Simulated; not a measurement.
In₂O₃ — In-113 nuclear quadrupole resonance

Cell: a computed structure from the Materials Project (it need not be an observed phase), ions relaxed with PBE at fixed cell.

Space group R-3c:H (No. 167); a = 5.5162, c = 14.5911 Å, γ = 120.00°.

```csv
site,Wyckoff,site symmetry,x,y,z
In,12c,3.,0.0000,0.0000,0.1423
O,18e,.2,0.6296,0.9630,0.9167
```

One atom of each set is listed; the run and its k-mesh use a cell of 10 atoms with edges of 5.81, 5.81, 5.81 Å.

The numbers come from a DFT calculation (r2SCAN, plane waves and PAW, scalar-relativistic, 500 eV cutoff, Γ-centred 6×6×6 k-points, Fermi–Dirac smearing 0.01 eV).

In-113: I = 9/2, Q = 761.0 mb (year-2017 value). Static lattice, zero field.

Q: Predict the zero-field In-113 lines of each site.

A: For I = 9/2 and η = 0 the lines are |C_Q|/24 times 1, 2, 3 and 4; η shifts the lowest up most.

```json
{"site": "In", "atoms": "4", "V_zz (10²¹ V/m²)": "4.73", "C_Q (MHz)": "87.1", "η": "0.00", "line frequencies (MHz)": "3.63, 7.26, 10.9, 14.5"}
```

Q: And for ¹¹⁵In (I = 9/2, Q = 772.0 mb) on In?

A: C_Q scales with Q to 88.4 MHz, with lines at 3.68, 7.36, 11.0, 14.7 MHz.

An axis of threefold or higher order runs through In, so V_zz lies along it and η is zero.

Without spin–orbit coupling (the program notes it for In) the gradients can shift by some per cent, and by up to a factor of two, as the program warns.

The run behind this (10 atoms in its input) took 38 s of wall time on one thread of Arm Neoverse V2, with a peak memory of 0.87 GiB. Launch command: `dft run input.yaml --threads 1 --pin off --max-ram 3072MiB --backend cpu --events-out ev --progress --plain --runs-dir out`. The host was shared with other jobs. The program was a development build.
